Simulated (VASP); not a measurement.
# CaO in VASP: relaxation of the atoms with PBEsol

Aim: the relaxation of the atoms of CaO with PBEsol.

Everything below comes from runs of VASP 6.6.1. Logs are shortened: lines on timing, memory, paths and dates and some standing lists are left out, and cuts for length are marked.

## (1) Starting point

The cell holds a slab with vacuum, 16 atoms: a = 3.376 Å, b = 4.775 Å, c = 25.817 Å, α = 90.00°, β = 90.00°, γ = 90.00°.

The cell was built by a generator and needn't be a form met in nature.

## (2) Relaxation of the atoms, PBEsol

INCAR

```
SYSTEM = CaO
ALGO     = Normal         ! electronic algorithm
DIPOL    = 0.5 0.5 0.500
EDIFF    = 1E-6           ! SCF threshold, eV
EDIFFG   = -0.01          ! ionic threshold
ENCUT    = 520            ! plane-wave cutoff, eV
GGA      = PS             ! functional
IBRION   = 2              ! ionic algorithm
IDIPOL   = 3            
ISIF     = 2              ! what is computed and relaxed
ISMEAR   = 0              ! smearing method
KPAR     = 4            
LASPH    = .True.         ! aspherical terms in the spheres
LCHARG   = .False.        ! write CHGCAR
LDIPOL   = .True.       
LREAL    = .False.        ! projectors in reciprocal space
LWAVE    = .False.        ! write WAVECAR
NELM     = 120            ! most SCF steps
NSW      = 90             ! ionic steps
PREC     = Accurate       ! precision mode
SIGMA    = 0.03           ! smearing width, eV
```

KPOINTS

```
k-points
0
Gamma
  8 6 1
  0 0 0
```

POSCAR

```
CaO
1.0
    3.3763500100      0.0000000000      0.0000000000
    0.0000000000      4.7748800000      0.0000000000
    0.0000000000      0.0000000000     25.8172286400
Ca O
8 8
Direct
    0.0000000000      0.0000000000      0.2711367700
    0.5000000000      0.5000000000      0.3365268200
    0.0000000000      0.0000000000      0.4019168600
    0.5000000000      0.5000000000      0.4673069100
    0.0000000000      0.0000000000      0.5326930900
    0.5000000000      0.5000000000      0.5980831400
    0.0000000000      0.0000000000      0.6634731800
    0.5000000000      0.5000000000      0.7288632300
    0.0000000000      0.5000000000      0.2711367700
    0.5000000000      0.0000000000      0.3365268200
    0.0000000000      0.5000000000      0.4019168600
    0.5000000000      0.0000000000      0.4673069100
    0.0000000000      0.5000000000      0.5326930900
    0.5000000000      0.0000000000      0.5980831400
    0.0000000000      0.5000000000      0.6634731800
    0.5000000000      0.0000000000      0.7288632300
```

Potentials or basis: VASP PAW PBE potentials, release 64 (Ca_sv, O).

Started as:

```sh
$ cat potpaw_PBE.64/Ca_sv/POTCAR potpaw_PBE.64/O/POTCAR > POTCAR
$ mpirun -np 4 vasp_std > vasp.out
```

OUTCAR:

```text
SYSTEM = CaO
   EDIFF = 1E-6
   EDIFFG = -0.01
   ENCUT = 520
   GGA = PS
   IBRION = 2
   ISIF = 2
   ISMEAR = 0
   LASPH = .True.
   LREAL = .False.
   NELM = 120
   NSW = 90
   PREC = Accurate

 ion  position               nearest neighbor table
   1  0.000  0.000  0.271-   9 2.39   9 2.39  10 2.39  10 2.39
   2  0.500  0.500  0.337-  10 2.39  10 2.39  11 2.39  11 2.39   9 2.39   9 2.39
   3  0.000  0.000  0.402-  11 2.39  11 2.39  10 2.39  10 2.39  12 2.39  12 2.39
   4  0.500  0.500  0.467-  13 2.39  13 2.39  12 2.39  12 2.39  11 2.39  11 2.39
   5  0.000  0.000  0.533-  12 2.39  12 2.39  13 2.39  13 2.39  14 2.39  14 2.39
   6  0.500  0.500  0.598-  14 2.39  14 2.39  15 2.39  15 2.39  13 2.39  13 2.39
   7  0.000  0.000  0.663-  15 2.39  15 2.39  14 2.39  14 2.39  16 2.39  16 2.39
   8  0.500  0.500  0.729-  16 2.39  16 2.39  15 2.39  15 2.39
   9  0.000  0.500  0.271-   1 2.39   1 2.39   2 2.39   2 2.39
  10  0.500  0.000  0.337-   2 2.39   2 2.39   3 2.39   3 2.39   1 2.39   1 2.39
  11  0.000  0.500  0.402-   3 2.39   3 2.39   2 2.39   2 2.39   4 2.39   4 2.39
  12  0.500  0.000  0.467-   5 2.39   5 2.39   4 2.39   4 2.39   3 2.39   3 2.39
  13  0.000  0.500  0.533-   4 2.39   4 2.39   5 2.39   5 2.39   6 2.39   6 2.39
  14  0.500  0.000  0.598-   6 2.39   6 2.39   7 2.39   7 2.39   5 2.39   5 2.39
  15  0.000  0.500  0.663-   7 2.39   7 2.39   6 2.39   6 2.39   8 2.39   8 2.39
  16  0.500  0.000  0.729-   8 2.39   8 2.39   7 2.39   7 2.39

  LATTYP: Found a simple orthorhombic cell.
 ALAT       =     3.3763500100
 B/A-ratio  =     1.4142135696
 C/A-ratio  =     7.6464906078

  Lattice vectors:

 A1 = (   3.3763500100,   0.0000000000,   0.0000000000)
 A2 = (   0.0000000000,   4.7748800000,   0.0000000000)
 A3 = (   0.0000000000,   0.0000000000,  25.8172286400)

Analysis of symmetry for initial positions (statically):
=====================================================================
 Subroutine PRICEL returns:
 Original cell was already a primitive cell.

 Routine SETGRP: Setting up the symmetry group for a
 simple orthorhombic supercell.

 Subroutine GETGRP returns: Found  8 space group operations
 (whereof  4 operations were pure point group operations)
 out of a pool of  8 trial point group operations.

The static configuration has the point symmetry C_2v.
 The point group associated with its full space group is D_2h.

Analysis of symmetry for dynamics (positions and initial velocities):
=====================================================================
 Subroutine PRICEL returns:
 Original cell was already a primitive cell.

 Routine SETGRP: Setting up the symmetry group for a
 simple orthorhombic supercell.

[... 228 lines left out ...]

 number of electron     127.9999990 magnetization

 E-fermi :   0.0037     XC(G=0):  -6.2445

 val. band max:       -0.1291414087   @ k =   0.0000   0.0000   0.0000
 cond. band min:       2.0681125194   @ k =   0.0000   0.0000   0.0000
 fundamental gap:      2.1972539281
 Fermi energy:         0.0036702219

 k-point     1 :       0.0000    0.0000    0.0000
  band No.  band energies     occupation
      1     -39.3604      2.00000
      2     -39.3603      2.00000
      3     -38.2532      2.00000
      4     -38.2441      2.00000
      5     -38.0521      2.00000
      6     -37.9859      2.00000
[... 1662 lines left out ...]
  FREE ENERGIE OF THE ION-ELECTRON SYSTEM (eV)
  ---------------------------------------------------
  free  energy   TOTEN  =      -104.0662639467 eV

  energy  without entropy=     -104.0662639467  energy(sigma->0) =     -104.06626395

[... ionic steps 4 to 16 ...]

--------------------------------------- Ionic step       17  -------------------------------------------

 number of electron     127.9999970 magnetization

------------------------ aborting loop because EDIFF is reached ----------------------------------------
[... 45 lines left out ...]
--------------------------------------- Ionic step       18  -------------------------------------------

 number of electron     127.9999970 magnetization

 dipolmoment           0.000000      0.000000     -0.000000 electrons x Angstroem

------------------------ aborting loop because EDIFF is reached ----------------------------------------

  FORCE on cell =-STRESS in cart. coord.  units (eV):
  Direction    XX          YY          ZZ          XY          YZ          ZX
  --------------------------------------------------------------------------------------
  -------------------------------------------------------------------------------------
  Total        4.9661417     -8.0230475     -0.4424241      0.0000000      0.0000000      0.0000000
  in kB       19.1165778    -30.8837766     -1.7030595      0.0000000      0.0000000      0.0000000
  external PRESSURE =      -4.4900861 kB  Pullay stress =       0.0000000 kB
[... 37 lines left out ...]
--------------------------------------- Ionic step       19  -------------------------------------------

 number of electron     127.9999970 magnetization

 dipolmoment           0.000000      0.000000      0.000000 electrons x Angstroem

 Free energy of the ion-electron system (eV)
  ---------------------------------------------------
  ext. energy  EPLUGINS =         0.00000000
  ---------------------------------------------------
  free energy    TOTEN  =      -104.08870896 eV

  energy without entropy =     -104.08870896  energy(sigma->0) =     -104.08870896

 E-fermi :  -0.1033     XC(G=0):  -6.1959

 val. band max:       -0.2498991707   @ k =   0.0000   0.0000   0.0000
 cond. band min:       2.1176475071   @ k =   0.0000   0.0000   0.0000
 fundamental gap:      2.3675466778
 Fermi energy:        -0.1033314464

 k-point     1 :       0.0000    0.0000    0.0000
  band No.  band energies     occupation
      1     -39.0837      2.00000
      2     -39.0837      2.00000
      3     -38.2516      2.00000
      4     -38.2445      2.00000
      5     -37.9932      2.00000
      6     -37.9282      2.00000
[... 1569 lines left out ...]
     75       5.8583      0.00000
     76       5.8583      0.00000

------------------------ aborting loop because EDIFF is reached ----------------------------------------

 vacuum level on the upper side and lower side of the slab       (xc-potential included)        -0.008        -0.008

  FORCE on cell =-STRESS in cart. coord.  units (eV):
  Direction    XX          YY          ZZ          XY          YZ          ZX
  --------------------------------------------------------------------------------------
  -------------------------------------------------------------------------------------
  Total        4.9850181     -8.0056875     -0.3988620      0.0000000      0.0000000      0.0000000
  in kB       19.1892403    -30.8169512     -1.5353723      0.0000000      0.0000000      0.0000000
  external PRESSURE =      -4.3876944 kB  Pullay stress =       0.0000000 kB
[... 31 lines left out ...]
  FREE ENERGIE OF THE ION-ELECTRON SYSTEM (eV)
  ---------------------------------------------------
  free  energy   TOTEN  =      -104.0887089559 eV

  energy  without entropy=     -104.0887089559  energy(sigma->0) =     -104.08870896

 reached required accuracy - stopping structural energy minimisation

 vacuum level on the upper side and lower side of the slab         3.408         3.408
```

Wall time 23 min (4 MPI ranks of Intel Xeon 6975P-C (Granite Rapids), shared host); peak memory 0.8 GiB.

What came out:

| Item | Value |
| --- | --- |
| Free energy | -104.0887 eV |
| Energy gained by relaxing | 21.6 meV/atom |
| Ionic steps | 19 |
| Largest force after relaxing | 0.008 eV/Å |
| Band gap on the k mesh | 2.37 eV, direct |

Forces on the atoms (eV/Å):
```
Ca   0.000  0.000  0.001
Ca   0.000  0.000 -0.001
Ca   0.000  0.000  0.004
Ca   0.000  0.000  0.008
Ca   0.000  0.000 -0.008
Ca   0.000  0.000 -0.004
Ca   0.000  0.000  0.001
Ca   0.000  0.000 -0.001
O    0.000  0.000  0.003
O    0.000  0.000  0.005
O    0.000  0.000  0.003
O    0.000  0.000 -0.001
O    0.000  0.000  0.001
O    0.000  0.000 -0.003
O    0.000  0.000 -0.005
O    0.000  0.000 -0.003
```

Step by step:
| step | energy change (eV) | largest force (eV/Å) | pressure (GPa) |
| --- | --- | --- | --- |
| 1 | 0.0000 | 0.9644 | -1.65 |
| 2 | -0.2073 | 0.5687 | -1.35 |
| 3 | -0.3232 | 0.2887 | -0.68 |
| 4 | -0.3372 | 0.1318 | -0.59 |
| 5 | -0.3373 | 0.1385 | -0.57 |
| 6 | -0.3424 | 0.0557 | -0.57 |
| 7 | -0.3430 | 0.0769 | -0.56 |
| 8 | -0.3440 | 0.0462 | -0.56 |
| 9 | -0.3444 | 0.0382 | -0.54 |
| 10 | -0.3445 | 0.0326 | -0.55 |
| 11 | -0.3448 | 0.0314 | -0.53 |
| 12 | -0.3448 | 0.0485 | -0.52 |
| 13 | -0.3450 | 0.0399 | -0.51 |
| 14 | -0.3452 | 0.0210 | -0.47 |
| 15 | -0.3454 | 0.0162 | -0.47 |
| 16 | -0.3455 | 0.0214 | -0.46 |
| 17 | -0.3456 | 0.0156 | -0.45 |
| 18 | -0.3456 | 0.0149 | -0.45 |
| 19 | -0.3456 | 0.0083 | -0.44 |

Final structure:
```
Ca O
1.0
     3.37635    0.00000    0.00000
     0.00000    4.77488    0.00000
     0.00000    0.00000   25.81723
Ca O
8 8
Direct
  0.00000 0.00000 0.27481
  0.50000 0.50000 0.33376
  0.00000 0.00000 0.40256
  0.50000 0.50000 0.46676
  0.00000 0.00000 0.53324
  0.50000 0.50000 0.59744
  0.00000 0.00000 0.66624
  0.50000 0.50000 0.72519
  0.00000 0.50000 0.27623
  0.50000 0.00000 0.33276
  0.00000 0.50000 0.40346
  0.50000 0.00000 0.46601
  0.00000 0.50000 0.53399
  0.50000 0.00000 0.59654
  0.00000 0.50000 0.66724
  0.50000 0.00000 0.72377
```

Caveat: the PAW data sets were made with another functional, which shifts forces and pressure a little. Expect the measured gap to be larger: semilocal functionals such as PBEsol lack the derivative discontinuity.
